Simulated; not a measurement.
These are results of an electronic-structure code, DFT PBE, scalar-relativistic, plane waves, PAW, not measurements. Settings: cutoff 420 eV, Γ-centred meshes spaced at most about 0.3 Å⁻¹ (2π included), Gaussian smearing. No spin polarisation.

The zero of energy is the elements' standard structures at the same level; no fitted shifts are applied.

Temperature and zero-point effects are left out. Kohn–Sham gaps at this level usually fall short of measured ones. The reference forms of S and Se are held partly by dispersion forces, which this level lacks.

The competitors are the elements and 5 reference phases of this chemical system (from databases or known types: Cd2SeS, CdS, CdS2, CdSe, CdSe2), relaxed at the same level; other known phases may be missing.

Q: Propose a crystal containing Cd, Se and S that lies within 0.1 eV/atom of the hull of database phases or under it, with a gap near 0.6 eV.

A: Cd₄Se₃S, space group P-43m (No. 215), at -0.635 eV/atom against the elements, with a gap of 0.60 eV on its mesh. Cd is surrounded by 1 S at 2.59 Å and 3 Se at 2.68 Å; Se is surrounded by 4 Cd at 2.68 Å; S has 4 Cd at 2.59 Å.

Space group P-43m (No. 215). a = 6.128 Å, b = 6.128 Å, c = 6.128 Å, α = 90.00°, β = 90.00°, γ = 90.00°
```json
{"atom": "Cd", "site": "4e", "symmetry": ".3m", "x": "0.7561", "y": "0.7561", "z": "0.2439"}
{"atom": "Se", "site": "3c", "symmetry": "-42.m", "x": "0.0000", "y": "0.5000", "z": "0.5000"}
{"atom": "S", "site": "1a", "symmetry": "-43m", "x": "0.0000", "y": "0.0000", "z": "0.0000"}
```

The lowest competing mixture:

| phase | space group | source | share of atoms | ΔE_f (eV/atom) |
| --- | --- | --- | --- | --- |
| CdS | P6_3mc (No. 186) | COD | 0.2500 | -0.660 |
| CdSe | F-43m (No. 216) | Materials Project | 0.7500 | -0.633 |

The candidate lies level with it within the noise. The candidate matches no cell in the subsets of the Crystallography Open Database and the Materials Project at hand. The answer needn't be unique; the calculation gave this one.
